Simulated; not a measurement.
PbTe in the NiAs-type structure

Method: PBE, scalar-relativistic; no spin polarisation; PAW, 420 eV, 8×8×6 k-mesh, Gaussian smearing of 0.05 eV; PAW files: the program's generated set soft_2.

```xyz
4
Lattice="4.5708 0.0000 0.0000 -2.2854 3.9584 0.0000 0.0000 0.0000 7.9621" Properties=species:S:1:pos:R:3 pbc="T T T"
Pb    0.0000    0.0000    0.0000
Pb    0.0000    0.0000    3.9810
Te    0.0000    2.6390    1.9905
Te    2.2854    1.3195    5.9716
```

This is a trial structure; measured cells of the compound in the Crystallography Open Database are in space group Fm-3m (rock salt).

The cell is relaxed to zero pressure at this level.

The cell has space group P6_3/mmc (read at 0.01 Å). In it the stress is -0.01, -0.01, 0.01, 0.00, 0.00, 0.00 GPa and the largest force component 0.000 eV/Å. Each change below starts from this cell, without further relaxation. Stress is in GPa, positive in compression, in the order xx, yy, zz, yz, xz, xy; energies are counted from the cell above and are free energies with the smearing's entropy, which match forces and stress in a metal.

What happens when atom 3 (Te) is moved by 0.20 Å along z?

The energy changes by 49.2 meV per cell, and the force on it along the shift is -0.502 eV/Å (−F/u = 2.51 eV/Å²). Stress: 0.22, 0.22, 0.25, 0.00, 0.00, 0.00.
```
atom  Fx (eV/Å)     Fy      Fz
 Pb1      0.000  0.000  -0.069
 Pb2      0.000  0.000   0.072
 Te3      0.000  0.000  -0.502
 Te4      0.000  0.000   0.499
```
In a harmonic crystal the energy would rise by −½F·u = ½ × 2.51 × 0.20² eV = 50.2 meV, which matches.

What happens when atom 4 (Te) is moved by 0.12 Å along x?

The energy changes by 16.4 meV per cell, and the force on it along the shift is -0.274 eV/Å (−F/u = 2.28 eV/Å²). Stress: 0.07, 0.02, 0.11, 0.00, 0.00, -0.48.
```
atom  Fx (eV/Å)      Fy      Fz
 Pb1      0.070  -0.010   0.023
 Pb2      0.070  -0.010  -0.023
 Te3      0.134  -0.006   0.000
 Te4     -0.274   0.026   0.000
```
In a harmonic crystal the energy would rise by −½F·u = ½ × 2.28 × 0.12² eV = 16.4 meV, which matches.

What stress follows from an engineering strain of 1 % in xy, atoms carried along?

-0.01, -0.01, 0.01, 0.00, 0.00, -0.21 GPa; the energy changes by 1.0 meV per cell.
```tsv
atom	Fx (eV/Å)	Fy	Fz
Pb1	0.000	0.000	0.000
Pb2	0.000	0.000	0.000
Te3	0.036	0.000	0.000
Te4	-0.036	0.000	0.000
```
The change of the stress over the strain gives a clamped-atom stiffness of about 21 GPa for this component.

What stress follows from an engineering strain of 1 % in xx, atoms carried along?

-0.59, -0.17, -0.28, 0.00, 0.00, 0.00 GPa; the energy changes by 2.7 meV per cell.
```tsv
atom	Fx (eV/Å)	Fy	Fz
Pb1	0.000	0.000	0.000
Pb2	0.000	0.000	0.000
Te3	0.000	0.034	0.000
Te4	0.000	-0.034	0.000
```
The change of the stress over the strain gives a clamped-atom stiffness of about 58 GPa for this component, a secant value that lies under the elastic constant in tension and over it in compression, by several per cent for each per cent of strain.
In a harmonic crystal the energy would rise by V(½Cε² − σ₀ε), with σ₀ the stress of the unstrained cell, = 2.7 meV, which matches.

All atoms and the cell are disturbed at random:
```
CELL_PARAMETERS angstrom
4.60042 -0.01160 -0.02947
-2.31026 3.96488 0.03485
-0.05133 0.04047 7.98128
ATOMIC_POSITIONS crystal
Pb 0.00840 0.00497 0.99874
Pb 0.00056 0.99279 0.50217
Te 0.31995 0.65994 0.25055
Te 0.67108 0.34229 0.74854
```
Give the energy change, the stress and the forces.

15.8 meV per cell; stress -0.64, 0.10, -0.27, -0.38, 0.37, -0.05 GPa.
```tsv
atom	Fx (eV/Å)	Fy	Fz
Pb1	-0.045	-0.008	0.081
Pb2	-0.041	0.047	-0.105
Te3	0.097	0.108	-0.032
Te4	-0.010	-0.148	0.056
```

All atoms and the cell are disturbed at random:
```xyz
4
Lattice="4.4715 0.0451 0.0121 -2.1967 3.8903 -0.0047 0.0211 0.0027 8.0676" Properties=species:S:1:pos:R:3 pbc="T T T"
Pb    0.0462   -0.0282    0.0470
Pb    0.0366   -0.0220    3.8555
Te   -0.0741    2.7276    1.9984
Te    2.2978    1.2620    6.2079
```
Give the energy change, the stress and the forces.

231.0 meV per cell; stress 2.91, 0.43, 1.33, -0.11, -0.15, -1.35 GPa.
```tsv
atom	Fx (eV/Å)	Fy	Fz
Pb1	-0.220	0.109	-0.890
Pb2	-0.292	0.210	0.784
Te3	0.709	-0.570	0.369
Te4	-0.197	0.252	-0.263
```

Spin–orbit coupling, which matters for such heavy elements, is left out.

Timing: 7 timed runs behind this (PBE single point; inputs of 4 atoms) took 10 to 40 s of wall time each (median 25 s), on 2 threads of Arm Neoverse V2. Launch command: `dft run input.yaml --threads 2 --pin off --max-ram 2662MiB --backend cpu --events-out ev --progress --plain --runs-dir out`. The hosts were shared, so the times are rough. The program was a development build.
